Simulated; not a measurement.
The guess for Li₃Hg was made by a generator: close-packed layers stacked ABCB (P-6m2, No. 187) (elements of the layers in order: Hg Li Li Li). Its size is a rough estimate.

```cif
data_structure
_symmetry_space_group_name_H-M 'P-6m2'
_symmetry_Int_Tables_number 187
_cell_length_a 3.3026
_cell_length_b 3.3026
_cell_length_c 9.6908
_cell_angle_alpha 90.000
_cell_angle_beta 90.000
_cell_angle_gamma 120.000
_cell_volume 91.54
loop_
_atom_site_label
_atom_site_type_symbol
_atom_site_symmetry_multiplicity
_atom_site_Wyckoff_symbol
_atom_site_fract_x
_atom_site_fract_y
_atom_site_fract_z
_atom_site_occupancy
Li1 Li 2 h 0.33333 0.66667 0.25340 1
Li2 Li 1 f 0.66667 0.33333 0.50000 1
Hg1 Hg 1 a 0.00000 0.00000 0.00000 1
```

These are results of an electronic-structure code, DFT PBE, scalar-relativistic, plane waves, PAW, not measurements. Cutoff 420 eV, Gaussian smearing, Γ-centred meshes. Cell and atoms relax on a converged mesh. In metals the finer mesh still leaves noise of several meV/atom or more. The steps can't lower the symmetry of their start. No spin polarisation.

A guess keeps its type if space group and coordination stay and the shape of the cell changes little (axis ratios within about 15 %, angles within 6°); the volume may change.

Q: Does this structure survive the relaxation?

A: It keeps its type. The symmetry stays P-6m2 (No. 187). The volume per atom shrinks by 8.3 %, from 22.9 to 21.0 Å³. The shortest distance goes from 3.06 Å (Li–Li) to 2.88 Å (Li–Hg). The ratio c/a of the conventional cell changes by a factor of 0.99. Counting neighbours within 15 % of an atom's shortest distance, the start has Hg 12, Li 12 and the end Hg 12, Li 12.

The last run used an 18×18×6 mesh (in the run's order of axes) for its 4-atom cell and Gaussian smearing of 0.10 eV. Spin–orbit coupling, which can matter for Hg, is left out. Symmetry constrained the relaxation, so the result can be a saddle point.

Wall time of the runs with 4 atoms in the input, where recorded: PBE single point, 8.1 s; PBE cell relaxation (2 runs), 1.7 to 4.9 min each. They ran on one thread of AMD EPYC 7571. Launch command: `dft run input.yaml --threads 1 --pin off --max-ram 2048MiB --backend cpu --events-out ev --progress --plain --runs-dir out`. This isn't a like-for-like benchmark. The hosts were shared, so the times are rough. The program was a development build.
